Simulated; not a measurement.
CrO₂, CrSe₂, CrTe₂: one prototype (1T monolayer), with O, Se, Te on the same site. Each was relaxed with r2SCAN, and the gaps are read on those cells (d direct, i indirect). Computed values alone, no measurements; non-magnetic cells, some hypothetical.

```
compound  a (Å)        gap, PBE (eV)     gap, r2SCAN (eV)
    CrO2  2.727  none (overlap 0.80)  none (overlap 0.90)
   CrSe2  3.233  none (overlap 0.07)  none (overlap 0.08)
```

Q: Fill in the row for CrTe₂.

A:
```json
{"compound": "CrTe2", "a (Å)": "3.495", "gap, PBE (eV)": "none (overlap 0.04)", "gap, r2SCAN (eV)": "none (overlap 0.05)"}
```
Cr has 6 Te at 2.63 Å; Te has 3 Cr at 2.63 Å.

No spin-orbit coupling is included; it can move band edges with weight on the heavy atoms by tenths of an eV.

Overlapping bands make a metal at that level, for which these meshes are coarse; small forces, stresses and energy differences are uncertain.

Cost: 12 timed runs behind this (inputs of 3 atoms) needed 2.3 to 23 s of wall time each (median 8.1 s), on 2 threads of AMD EPYC 7R13 (Zen 3), plus one NVIDIA H100 GPU for 6 of the runs. The hosts were shared, and the program was a development build.
